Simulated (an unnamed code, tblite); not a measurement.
# TlBiS$_{2}$ with GFN2-xTB from a Python script

These are simulated results from tblite 0.8.0, not measurements. The cell was built from a prototype and was relaxed with r2SCAN in plane waves (unnamed code). It may be hypothetical. All runs are without spin polarisation.

Space group R-3m (No. 166), trigonal; conventional cell a = 4.123 Å, c = 22.255 Å, 27.30 Å³ an atom. Tl is surrounded by 6 S at 3.20 Å; Bi is surrounded by 6 S at 2.85 Å; S is surrounded by 3 Bi at 2.85 Å and 3 Tl at 3.20 Å.

tblite solves periodic systems at the zone centre alone, so the script builds a cluster of 3×3×1 conventional cells (108 atoms), which folds in a coarse mesh of k points.

The script, run.py:

```python
import json
from ase import Atoms
from ase.build import make_supercell
from ase.units import Bohr, GPa, Hartree
from tblite.interface import Calculator

atoms = Atoms(['Tl', 'Bi', 'S', 'S'],
              cell=[[2.061489, 1.190201, 7.418254], [-2.061489, 1.190201, 7.418254], [-0.0, -2.380403, 7.418254]],
              scaled_positions=[[1.0, 0.0, 0.0], [0.5, 0.5, 0.5], [0.236938, 0.236938, 0.236938], [0.763062, 0.763062, 0.763062]],
              pbc=True)
cluster = make_supercell(atoms, [[3, -3, 0], [0, 3, -3], [1, 1, 1]])
calc = Calculator('GFN2-xTB', cluster.numbers, cluster.positions / Bohr, lattice=cluster.cell[:] / Bohr, periodic=cluster.pbc)
calc.set('temperature', 0.02 / Hartree)
calc.set('max-iter', 150)
res = calc.singlepoint()
levels = res.get('orbital-energies') * Hartree
nv = round(res.get('orbital-occupations').sum() / 2)
cells = len(cluster) // len(atoms)
out = {'energy_per_cell': res.get('energy') * Hartree / cells, 'homo': levels[nv - 1], 'lumo': levels[nv],
       'stress': (-res.get('virial') * Hartree / cluster.get_volume() / GPa).tolist(), 'charges': res.get('charges')[:len(atoms)].tolist(), 'electrons': 2 * nv / cells}
json.dump(out, open('results.json', 'w'))
for key, value in out.items():
    print(key, value)
```

Command: `python run.py`.

The log:

```
------------------------------------------------------------
  cycle        total energy    energy error   density error
------------------------------------------------------------
      1     -281.9188428735  -2.8219884E+02   4.3587178E-01
      2     -288.2632823449  -6.3444395E+00   7.1327813E-02
      3     -288.4071266167  -1.4384427E-01   6.1062654E-02
      4     -288.6055874306  -1.9846081E-01   2.9910518E-02
      5     -288.7004809521  -9.4893521E-02   1.1412629E-02
      6     -288.7024731138  -1.9921617E-03   8.6172347E-03
      7     -288.7045754918  -2.1023780E-03   6.5151041E-04
      8     -288.7044742217   1.0127005E-04   7.4496633E-04
      9     -288.7046132183  -1.3899655E-04   2.5843803E-04
     10     -288.7046166585  -3.4401862E-06   2.3338427E-05
     11     -288.7046166575   1.0106191E-09   1.8715671E-05
------------------------------------------------------------

energy_per_cell -290.96491744011814
homo -9.4114314185251
lumo -8.323356674572462
stress [[-5.9134458241312275, -0.00016694331727094903, 2.6829536338057344e-06], [-0.00016694331727095857, -5.913651182368407, 1.716043253106136e-05], [2.6829536338164333e-06, 1.7160432531091674e-05, -7.535657986599427]]
charges [0.18025835342872676, 0.839378412170781, -0.509874586327911, -0.5099367580663671]
electrons 20.0
```

The cycle table is in hartree for the whole cluster, and the lines after it are in eV (the energy for one cell). The printed stress is in GPa and positive in compression, and the pressure is its mean diagonal.

GFN2-xTB gives a gap of 1.09 eV. On the same cell, plane-wave PBE (unnamed code, 8×8×8 k points and the special points) gives a gap of 0.47 eV and r2SCAN a gap of 0.71 eV; on shared hosts these took about 9.3 and 24 core-seconds on the 4-atom cell. Spin-orbit coupling, left out in all these runs, can cut or reorder the gap by tenths of an eV, up to about 1 eV with Pb or Bi. xTB was fitted to molecules, so gaps, charges and pressures of solids can be far off, and the gap also depends on the size of the cluster.

The same script was run on cells scaled at fixed shape and fractional coordinates:

```
volume (Å³/atom)  energy (meV/atom)  pressure (GPa, positive in compression)  gap (eV)
           24.03              -51.6                                     1.83      1.33
           25.66              -43.0                                    -3.02      1.21
           27.30                0.0                                    -6.45      1.09
           28.94               82.6                                    -8.72      0.98
           30.58              173.2                                   -10.42      0.88
```

The pressure crosses zero near 24.6 Å³/atom, but the curve is too rough for a fit.

xTB was fitted mostly to molecules, and a small cluster samples few k points, so gaps, pressures and kinks along a curve can be far from a solid's.

Spin-orbit coupling is left out; in compounds of Pb, Bi, Tl or Hg it can lower a gap by up to about 1 eV, split its edges or invert the bands.
